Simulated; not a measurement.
**Energy, volume and coordination in BeAs**

Computed with DFT PBE, scalar-relativistic, plane waves, PAW. All cells share a 420 eV cutoff and Γ-centred k meshes spaced at most about 0.3 Å⁻¹ (about 0.25 or finer for metals, 2π included). No spin polarisation.

These are static total energies at zero pressure. Rows are sorted by volume; energies count from the lowest form computed. Coordination counts As atoms around Be (those within 1.25 times the shortest such distance or 1.15 times the sum of covalent radii; the shortest distance is added where it is long for a bond).

| row | form | source | atoms | coordination | V (Å³/atom) | gap on mesh (eV) | ΔE (meV/atom) |
| --- | --- | --- | --- | --- | --- | --- | --- |
| 1 | caesium chloride type, Pm-3m | invented | 2 | Be 8 from 2.6 Å | 14.0 | 0 | 561 |
| 2 | rock salt type, Fm-3m | invented | 2 | Be 6 | 14.1 | 0 | 188 |
| 3 | nickel arsenide type, P6_3/mmc | invented | 4 | Be 6 | 14.1 | 0 | 71 |
| 4 | zinc blende type, F-43m | invented | 2 | Be 4 | 17.3 | 0 | ? |
| 5 | Pmmn | invented | 4 | Be 4 | 19.4 | 0 | 0 |
| 6 | P4/nmm | invented | 4 | Be 4 | 19.7 | 0 | 36 |

The cell of row 4:

```cif
data_structure
_symmetry_space_group_name_H-M 'F-43m'
_symmetry_Int_Tables_number 216
_cell_length_a 5.1734
_cell_length_b 5.1734
_cell_length_c 5.1734
_cell_angle_alpha 90.000
_cell_angle_beta 90.000
_cell_angle_gamma 90.000
_cell_volume 138.46
loop_
_atom_site_label
_atom_site_type_symbol
_atom_site_symmetry_multiplicity
_atom_site_Wyckoff_symbol
_atom_site_fract_x
_atom_site_fract_y
_atom_site_fract_z
_atom_site_occupancy
Be1 Be 4 a 0.00000 0.00000 0.00000 1
As1 As 4 c 0.25000 0.25000 0.25000 1
```

Problem. How far above the lowest form does the open row lie?

Solution. 113 meV/atom, which puts it above row 3 and below row 2. Counting As atoms around Be, row 4 and the lowest form (row 5) both have Be 4.

An observed structure of this formula, if there is one, may be missing.

Weakly bound directions are ill-defined at this level, which has no dispersion term (Pmmn, P4/nmm), and this can change margins and order among such cells. In F-43m, Fm-3m, Pm-3m an odd number of electrons in the primitive cell allows no gap without spin; a larger cell or a magnetic state could open one. Cells relaxed within their symmetry can be saddle points. Some structure types and database cells were kept out of the candidates from the start, so a known form may be missing.
